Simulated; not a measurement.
Theory: DFT PBE, scalar-relativistic, plane waves, PAW. Settings: cutoff 420 eV, Γ-centred meshes spaced at most about 0.3 Å⁻¹, and about 0.25 Å⁻¹ or finer for metals (2π included), Gaussian smearing. No spin polarisation.

Temperature and zero-point effects are left out.

Task: Which of these relaxed structures of BiO4 is the lowest in energy?
A.

```
CELL_PARAMETERS angstrom
-2.13083 2.13083 3.86963
2.13083 -2.13083 3.86963
2.13083 2.13083 -3.86963
ATOMIC_POSITIONS crystal
Bi 0.00000 0.00000 0.00000
O 0.83920 0.33920 0.50000
O 0.66080 0.16079 0.50000
O 0.16079 0.66080 0.50000
O 0.33920 0.83920 0.50000
```

B.

```
CELL_PARAMETERS angstrom
4.67005 0.00000 0.00000
0.00000 4.67005 0.00000
0.00000 0.00000 3.37171
ATOMIC_POSITIONS crystal
Bi 0.50000 0.50000 0.50000
O 0.11298 0.40405 0.00000
O 0.88702 0.59595 0.00000
O 0.59595 0.11298 0.00000
O 0.40405 0.88702 0.00000
```

Result: A. The other, B, lies 96 meV/atom higher. Forms: A I4/mmm; B P4/m. Counting O atoms around Bi (those within 1.25 times the shortest such distance or 1.15 times the sum of covalent radii, 1.27 where that leaves under three): A has Bi 8; B has Bi 8. A and B both hold O–O pairs. Both come from invented guesses.

Spin–orbit coupling, which can matter for Bi, is left out. In I4/mmm, P4/m an odd number of electrons in the primitive cell allows no gap without spin; a larger cell or a magnetic state could open one. A magnetic state wasn't ruled out in cells without spin, among them I4/mmm, P4/m. Cells relaxed within their symmetry can be saddle points. Some types were kept out of the candidates beforehand, so the set may lack a known form.
